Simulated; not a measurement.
Computed properties of CsH (zincblende)

All numbers come from an electronic-structure code. These are computed values for a non-magnetic cell that may be hypothetical; none is a measurement.

Structure: CsH in the zincblende structure, at its r2SCAN minimum. It is cubic, F-43m (No. 216); conventional cell a = 6.990 Å, 42.70 Å³ an atom. Cs has 4 H at 3.03 Å; H has 4 Cs at 3.03 Å.

Relaxed lattice by functional, symmetry kept:
```
functional  k mesh  a (Å)  volume (Å³/atom)
       PBE   6×6×6  6.990             42.70
    r2SCAN   6×6×6  6.990             42.70
    PBEsol   6×6×6  6.846             40.11
       LDA   6×6×6  6.694             37.49
```

Band edges at fixed r2SCAN geometry:

| level | k mesh | gap (eV) | kind | edges | least direct gap (eV) | rough cost |
| --- | --- | --- | --- | --- | --- | --- |
| LDA | 6×6×6 | 2.56 | indirect | W → X | 2.60 | 2.6 core-seconds |
| PBE | 6×6×6 | 2.87 | indirect | W → X | 2.91 | 5 core-seconds |
| PBE+SOC | 6×6×6 | 2.82 | indirect | W → X | 2.91 | 11 core-seconds |
| r2SCAN | 6×6×6 | 3.14 | indirect | W → X | 3.18 | 7 core-seconds |
| HSE06 | 4×4×4 | 3.78 | indirect | W → X | 3.81 | 70 core-seconds |
| HSE06+SOC | 4×4×4 | 3.73 | indirect | W → X | 3.81 | 5 core-minutes |
| DDH-PBE0 | 4×4×4 | 5.52 | indirect | W → X | 5.55 | 80 core-seconds |
| PBE0 | 4×4×4 | 4.52 | indirect | W → X | 4.55 | 70 core-seconds |
| Hartree-Fock | 4×4×4 | 9.50 | indirect | W → X | 9.52 | 70 core-seconds |
| G0W0@PBE (254 empty bands, 120 eV, 4×4×4) | 4×4×4 | 4.83 | – | W → X (mesh) | – | 2.4 core-minutes |
| G0W0@PBE (632 empty bands, 220 eV, 4×4×4) | 4×4×4 | 4.89 | – | W → X (mesh) | – | 28 core-minutes |

PBE: smearing of 0.02 eV; the others have fixed occupations.
Wave cutoffs: 420 eV, 500 eV (r2SCAN). Run but not listed, since they were read on a mesh alone, on too coarse a mesh, or into states of the vacuum: LC-ωPBE.
The G0W0 gap is PBE's gap over the path plus the quasiparticle shift read on the mesh. The G0W0 figures hold for the stated bands, cutoff and mesh and aren't extrapolated.
Costs come from shared machines and give only the order; PBE's includes the band path. The runs had 2 threads of Arm Neoverse V1, with other jobs on the host.

HSE06 gives an indirect gap of 3.78 eV, from W to X; the least direct gap is 3.81 eV at X. Spin-orbit coupling changes the PBE gap by -0.050 eV, to 2.82 eV. Spin-orbit coupling changes the HSE06 gap by -0.056 eV, to 3.73 eV.

Set against the finite-basis gap of 4.89 eV from G0W0@PBE (632 empty bands, 220 eV, 4×4×4), the closest functional is PBE0, which differs by -0.37 eV. The others: DDH-PBE0 +0.64, HSE06 -1.11, r2SCAN -1.74, PBE -2.02, LDA -2.33, Hartree-Fock +4.61 eV. The yardstick's own error is a tenth of an eV or more. r2SCAN covers 30 % of the step from PBE to HSE06. Spin-orbit coupling moves HSE06's least or direct gap by up to 0.056 eV, so it is at the margin where a tenth of an eV counts. Direct and least gap lie within 0.04 eV at some levels, so the kind of gap isn't settled.

r2SCAN (ground state on 6×6×6): The electronic dielectric tensor ε∞ is 2.38 in all directions. Born charges, averaged over directions: Cs +1.01, H -1.01 e. PBE (ground state on 6×6×6): ε∞: 2.51 in all directions. Born charges, averaged over directions: Cs +1.00, H -1.00 e.

On the PBEsol cell (a = 6.846 Å), with PBEsol: The optical mode at Γ lies at 491 cm⁻¹ without the longitudinal term. With the long-range field the highest mode reaches 686 cm⁻¹. The electronic dielectric tensor ε∞ is 2.65 in all directions. With the ions relaxed, ε⁰ is 5.2 in all directions. Born charges, averaged over directions: Cs +1.00, H -1.00 e.

Only the levels marked +SOC include spin-orbit coupling.

The meshes of the hybrids are coarse, so their gaps aren't converged to the digits shown.
